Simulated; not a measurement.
## In started on a P site in zincblende InP, 64 atoms, charge 0

All numbers below come from an electronic-structure code, DFT, PBEsol, PAW, plane waves.

Command:

```sh
dft run in.yaml --threads 8 --pin off --max-ram 118750MiB --runs-dir r --events-out ev --progress --plain --backend cuda --devices 0, --max-vram 170GiB
```

The input less its lattice and atoms (starting moments on atoms near the defect: 2 μB in all):

```yaml
crystal:
  symmetry: { detect: false }
kpoints:
  mp_grid: { grid: [1, 1, 1], shift: [0.25, 0.25, 0.25] }
hamiltonian:
  xc: pbesol
magnetization:
  spin_polarized: true
scf:
  occupations: { method: fermi_dirac, width: 0.01 }
relax:
  f_tol: 0.03
  max_steps: 80
  escape_saddle: false
  adjacent_minimum: "off"
output:
  forces: true
  eigenvalues: true
  populations: true
```

Start:

```xyz
64
Lattice="11.7560 0.0000 0.0000 0.0000 11.7560 0.0000 0.0000 0.0000 11.7560" Properties=species:S:1:pos:R:3 pbc="T T T"
In   11.7367   11.7398   11.7544
In    0.0016   11.7506    5.9322
In    0.0045    5.8516    0.0160
In   11.7440    5.8655    5.8486
In    5.8714    0.0012    0.0151
In    5.9033    0.0454    5.8659
In    5.9145    5.9155   11.7444
In    5.8618    5.8785    5.8648
In    7.3581    7.3758    7.3437
In    2.9430    2.9792   11.7499
In    2.8932    2.9467    5.8651
In    2.9306    8.8300   11.7328
In    2.9275    8.8308    5.8727
In    8.7846    2.9393    0.0029
In    8.8196    2.8946    5.9092
In    8.7906    8.8181   11.7262
In    8.8464    8.8582    5.8455
In    2.9309   11.6925    2.9290
In    2.9288   11.7316    8.8258
In    2.9102    5.9139    2.9444
In    2.9188    5.8681    8.8097
In    8.8283    0.0045    2.9275
In    8.8181   11.7251    8.8070
In    8.8392    5.9144    2.9354
In    8.8418    5.8820    8.8349
In   11.7412    2.9407    2.9106
In    0.0259    2.9485    8.8627
In   11.7552    8.8149    2.9086
In   11.7536    8.8269    8.8539
In    5.9004    2.9437    2.9473
In    5.8611    2.9380    8.8222
In    5.8446    8.8285    2.9401
In    5.8686    8.8638    8.8196
P     1.4737    1.4651    1.4635
P     1.4375    1.4652    7.3585
P     1.4742    7.3725    1.4417
P     1.4618    7.3580    7.3394
P     7.3550    1.4543    1.4754
P     7.3308    1.5183    7.3518
P     7.3152    7.3148    1.4619
P     4.4015    4.4169    1.4885
P     4.3893    4.3858    7.3667
P     4.4004   10.2981    1.4770
P     4.4193   10.2916    7.3536
P    10.2744    4.3981    1.4607
P    10.2888    4.4312    7.3883
P    10.3010   10.3126    1.4754
P    10.2898   10.2674    7.3413
P     4.3954    1.4925    4.4053
P     4.3873    1.4796   10.3074
P     4.3960    7.3441    4.4119
P     4.4504    7.3251   10.2730
P    10.3178    1.4776    4.4228
P    10.3058    1.4617   10.2666
P    10.2802    7.3190    4.4393
P    10.2334    7.3607   10.2953
P     1.4667    4.4020    4.4040
P     1.5106    4.3948   10.2820
P     1.4627   10.2881    4.3831
P     1.4602   10.3100   10.3116
P     7.3419    4.3975    4.4135
P     7.3592    4.3972   10.2524
P     7.3562   10.2839    4.4159
P     7.3603   10.2783   10.2961
```

Steps:

| step | energy less the first (eV) | largest force component (eV/Å) |
| --- | --- | --- |
| start | 0.000 | 0.990 |
| 1 | -0.729 | 0.224 |
| 2 | -0.762 | 0.199 |
| 3 | -0.779 | 0.014 |

A structure on the way, about -0.73 eV from the start:

```
In P
1.0
    11.75602    0.00000    0.00000
     0.00000   11.75602    0.00000
     0.00000    0.00000   11.75602
In P
33 31
Cartesian
  11.7490 0.0109 0.0133
  0.0233 0.0275 5.8842
  0.0095 5.8611 0.0220
  0.0093 5.8688 5.8723
  5.8653 0.0330 0.0252
  5.8747 0.0406 5.8653
  5.8803 5.8872 0.0163
  5.7795 5.7674 5.7789
  7.3259 7.3335 7.3221
  2.9506 2.9540 0.0179
  2.9191 2.9273 5.8620
  2.9339 8.8255 0.0015
  2.9328 8.8136 5.8725
  8.8190 2.9182 0.0105
  8.8126 2.9359 5.8822
  8.8080 8.8212 0.0035
  8.9508 8.9618 5.7580
  2.9298 11.7514 2.9404
  2.9249 0.0262 8.8337
  2.9272 5.8840 2.9210
  2.9364 5.8707 8.7937
  8.8441 0.0303 2.9272
  8.8186 0.0016 8.8173
  8.8065 5.8696 2.9438
  8.9608 5.7721 8.9487
  11.7551 2.9269 2.9307
  0.0212 2.9233 8.8547
  0.0159 8.8322 2.9166
  0.0001 8.8083 8.8330
  5.8724 2.9387 2.9354
  5.8457 2.9397 8.8097
  5.8502 8.8072 2.9452
  5.7634 8.9717 8.9420
  1.4730 1.4707 1.4631
  1.4731 1.4761 7.3452
  1.4621 7.3408 1.4535
  1.4576 7.3506 7.3506
  7.3379 1.4707 1.4762
  7.3491 1.4659 7.3636
  7.3451 7.3593 1.4790
  4.4143 4.4194 1.4663
  4.3498 4.3597 7.3266
  4.4037 10.2875 1.4662
  4.3677 10.3434 7.3255
  10.2789 4.3987 1.4696
  10.3344 4.3645 7.3437
  10.2725 10.2776 1.4630
  10.3354 10.3288 7.3490
  4.3866 1.4613 4.3870
  4.4033 1.4691 10.2956
  4.3543 7.3378 4.3736
  4.3722 7.3381 10.3078
  10.2882 1.4719 4.4194
  10.2750 1.4636 10.2930
  10.3252 7.3421 4.3622
  10.3387 7.3411 10.3558
  1.4590 4.4068 4.3879
  1.4752 4.4176 10.2975
  1.4594 10.2889 4.4155
  1.4631 10.2893 10.2903
  7.3569 4.3603 4.3670
  7.3260 4.3732 10.3159
  7.3331 10.3304 4.3591
  7.3400 10.3493 10.3425
```

End:

```xyz
64
Lattice="11.7560 0.0000 0.0000 0.0000 11.7560 0.0000 0.0000 0.0000 11.7560" Properties=species:S:1:pos:R:3 pbc="T T T"
In   11.7531    0.0041    0.0009
In    0.0256    0.0296    5.8737
In    0.0273    5.8716    0.0305
In    0.0079    5.8792    5.8778
In    5.8654    0.0317    0.0304
In    5.8729    0.0125    5.8779
In    5.8726    5.8785    0.0094
In    5.8057    5.8071    5.8005
In    7.3394    7.3379    7.3351
In    2.9319    2.9386   11.7510
In    2.9161    2.9221    5.8663
In    2.9234    8.8292    0.0123
In    2.9429    8.8025    5.8652
In    8.8227    2.9280    0.0138
In    8.7964    2.9470    5.8641
In    8.8123    8.8190    0.0167
In    8.9494    8.9565    5.7997
In    2.9320   11.7521    2.9377
In    2.9256    0.0169    8.8264
In    2.9162    5.8693    2.9189
In    2.9437    5.8659    8.7992
In    8.8222    0.0187    2.9265
In    8.8104    0.0160    8.8152
In    8.7955    5.8645    2.9434
In    8.9515    5.8087    8.9566
In   11.7450    2.9378    2.9383
In    0.0120    2.9286    8.8249
In    0.0127    8.8263    2.9264
In    0.0099    8.8161    8.8155
In    5.8630    2.9191    2.9176
In    5.8603    2.9478    8.7991
In    5.8598    8.8007    2.9447
In    5.8110    8.9540    8.9536
P     1.4626    1.4693    1.4685
P     1.4685    1.4722    7.3477
P     1.4688    7.3498    1.4692
P     1.4694    7.3459    7.3442
P     7.3439    1.4724    1.4691
P     7.3401    1.4754    7.3435
P     7.3400    7.3451    1.4722
P     4.3954    4.4009    1.4620
P     4.3617    4.3663    7.3227
P     4.4033   10.2859    1.4698
P     4.3813   10.3059    7.3388
P    10.2808    4.4093    1.4680
P    10.3012    4.3851    7.3373
P    10.2851   10.2905    1.4721
P    10.3372   10.3431    7.3660
P     4.3954    1.4639    4.3991
P     4.4050    1.4725   10.2850
P     4.3592    7.3271    4.3630
P     4.3797    7.3401   10.3042
P    10.2809    1.4691    4.4105
P    10.2840    1.4720   10.2857
P    10.3013    7.3374    4.3813
P    10.3413    7.3686   10.3473
P     1.4583    4.4013    4.3986
P     1.4658    4.4107   10.2834
P     1.4646   10.2852    4.4096
P     1.4654   10.2908   10.2859
P     7.3219    4.3617    4.3601
P     7.3334    4.3836   10.3054
P     7.3315   10.3086    4.3804
P     7.3635   10.3489   10.3480
```

The calculation finished and met its thresholds.

Time: 5.5 s of wall time on one NVIDIA GB200 with 8 processor threads, on a host shared with other runs; peak host memory 2.1 GiB.

Task: How much energy did the relaxation gain, and which atom moved most?

Result: 0.78 eV in 3 steps, from a start with small random displacements; atom 25 (In) moved 0.18 Å, the median atom 0.04 Å (drift of the whole cell removed).

The moment started at 2 μB and ended at 2.0 μB; no other spin state is shown. The one k point has no symmetry partners, which can distort the end along one axis.
